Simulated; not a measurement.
Input and output of a single-point calculation on an ordered 4-atom cell of AlGaP2 on the zincblende lattice (a plane-wave code, r2SCAN). The cell was relaxed with r2SCAN and then strained (uniaxial -4.15 % along z, other directions held), with the atoms relaxed again with r2SCAN; k points keep the names of the unstrained zone.

```yaml
crystal:
  lattice:
    - [3.8678918866, 0.0, 0.0]
    - [0.0, 3.8678918866, 0.0]
    - [0.0, 0.0, 5.2321459887]
  atoms:
    - { symbol: Al, position: [0.0, 0.0, 0.0] }
    - { symbol: P, position: [0.0, 0.5, 0.2494504583] }
    - { symbol: Ga, position: [0.5, 0.5, 0.5] }
    - { symbol: P, position: [0.5, 0.0, 0.7505495417] }
kpoints:
  mp_grid: { grid: [6, 6, 6] }
  band_path:
    path:
      - [0.0, 0.0, 0.0]
      - [0.0, 0.5, 0.0]
      - [0.5, 0.5, 0.0]
      - [0.0, 0.0, 0.5]
      - [0.0, 0.5, 0.5]
      - [0.5, 0.5, 0.5]
      - [0.45, 0.45, 0.0]
      - [0.0, 0.0, 0.05]
    npoints: 1
hamiltonian:
  xc: r2scan
scf:
  occupations: { method: fixed }
  n_extra_bands: 5
output:
  forces: true
  stress: true
  eigenvalues: true
```

The output follows, shortened, with numbered blanks.
```
Pseudopotential: Al, paw, valence charge 3, recommended cutoff 500 eV (meta_gga)
Pseudopotential: P, paw, valence charge 5, recommended cutoff 500 eV (meta_gga)
Pseudopotential: Ga, paw, valence charge 13, recommended cutoff 500 eV (meta_gga)
Functional definition: r2SCAN
Crystal: 4 atoms, lattice volume = 78.276 Å³
Basis set: ecut = 500 eV, 1959 PW (Γ)
Bands: 18, of which v1, the nominal top of the filled ones, is band 13 counted from 1 (12 counted from 0)
[1]
SCF 1 converged in 8 iterations: F = -5851.467306 eV  dr2 = 3.96e-9
Free energy (F): -5851.467306 eV
[2]
--- Forces (eV/Å), atoms counted from 1 ---
  atom   1  Al      0.00000      0.00000      0.00000
  atom   2  P       0.00000      0.00000    -0.00302
  atom   3  Ga      0.00000      0.00000      0.00000
  atom   4  P       0.00000      0.00000      0.00302
--- Stress (GPa, compression-positive) ---
[3]
--- Band table (eV; the first three rows and the last of 40) ---
[4]
```

The rows of the band table are 0: (0, 0, 0) = Γ, 1: (0, 0, 1/6), 2: (0, 0, 1/3), 39: (-1/2, -1/2, -1/2) = A.

Question: Give the withheld lines. They hold the Fermi energy and the band table, the stress, the symmetry found.

Answer:
```
[1]
Symmetry: 8 space group operations
Space group: P-4m2 (ITA 115)
[2]
Fermi energy:    6.383987 eV
[3]
        3.118619       0.000000       0.000000
        0.000000       3.118619       0.000000
        0.000000       0.000000       5.987911
  P = ⅓ Tr σ = 4.0750 GPa (40.750 kbar)
[4]
  k-point 0: bands = […, 0.1776, 3.4864, 3.4864, 6.2265, 6.2265, 6.3840, 8.0390, 8.2715, 9.9930, 10.8516, …]
  k-point 1: bands = […, 0.6772, 3.6064, 3.6064, 5.7641, 5.9152, 5.9152, 7.9913, 8.7297, 10.4106, 10.6768, …]
  k-point 2: bands = […, 1.7604, 3.9542, 3.9542, 4.5523, 5.2495, 5.2495, 8.2876, 9.5375, 9.7677, 11.3953, …]
  k-point 39: bands = […, -0.3719, 0.8436, 2.5315, 2.7672, 2.9306, 2.9306, 11.4805, 11.4805, 12.3938, 13.0133, …]
```
The trailing digits, and the zero of the energies, depend on the potentials and thresholds.

The structure was generated, not taken from experiment, and needn't be the ground state; spin polarisation is off.

Cost: the r2SCAN single point behind this (4 atoms in its input) took 5.1 s (wall time) on 4 threads (processor not recorded). The program was a development build.
